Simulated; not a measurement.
**AlGaO3 (corundum sites, R-3): zone-centre phonons and dielectric response**

Perturbation theory with PBEsol in a PAW code on the PBEsol cell, ground state and force constants on a 6×6×6 mesh. The calculation is spin-unpolarised, and the structure need not be a phase that has been made.

Space group R-3 (No. 148), trigonal; conventional cell a = 4.884 Å, c = 13.253 Å, 9.12 Å³ an atom. Al is surrounded by 6 O at 1.88–1.96 Å; Ga is surrounded by 6 O at 1.92–2.10 Å; O is surrounded by 2 Al at 1.88–1.96 Å and 2 Ga at 1.92–2.10 Å.

```
Al Ga O
1.0
     2.44185    1.40980    4.41758
    -2.44185    1.40980    4.41758
     0.00000   -2.81960    4.41758
Al Ga O
2 2 6
Direct
  0.84915 0.84915 0.84915
  0.15085 0.15085 0.15085
  0.64119 0.64119 0.64119
  0.35881 0.35881 0.35881
  0.76296 0.44318 0.05212
  0.94788 0.23704 0.55682
  0.05212 0.76296 0.44318
  0.44318 0.05212 0.76296
  0.55682 0.94788 0.23704
  0.23704 0.55682 0.94788
```

Optical modes without the longitudinal term:
```csv
ω (cm⁻¹),degeneracy,"IR intensity, summed over the level ((D/Å)²/amu)"
177,1,0.00
256,2,0.00
267,2,11.70
289,1,32.02
335,2,0.00
346,1,0.00
397,2,22.11
412,2,0.00
484,1,0.00
487,1,3.95
498,2,0.00
515,2,84.86
553,1,25.92
580,2,3.41
586,1,0.00
630,1,0.00
697,2,0.00
703,1,0.00
```

All optical modes at Γ are real, from 177 to 703 cm⁻¹ without the longitudinal term; this says nothing of other wave vectors. With the long-range field the highest mode reaches 782 cm⁻¹. Of the real levels 8 are infrared active, the strongest at 515 cm⁻¹.

ε∞: 3.83 along x and y, 3.77 along z. With the ions relaxed, ε⁰ is 11.3 along x and y, 15.1 along z. Born charges, averaged over directions: Al +3.08, Ga +3.16, O -2.08 e.

For comparison, on the r2SCAN cell the mean ε∞ is 3.50 with r2SCAN (ground state on 6×6×6; least gap 4.98 eV in its run on 6×6×6 and the special points).

Run times: 7 timed runs behind this needed 4.9 s to 3.5 min of wall time each (median 29 s), on 4 threads of Arm Neoverse V1. Of these: PBE band structure (10 atoms), 4.9 s; r2SCAN single point (10 atoms), 8.4 s; PBEsol relaxation (10 atoms), 22 s; PBE relaxation (10 atoms), 29 s; r2SCAN relaxation (10 atoms), 39 s; PBEsol phonon run, 3.5 min. The times give a sense of scale, and aren't a controlled comparison. The hosts were shared, so the times are rough. The program was a development build.
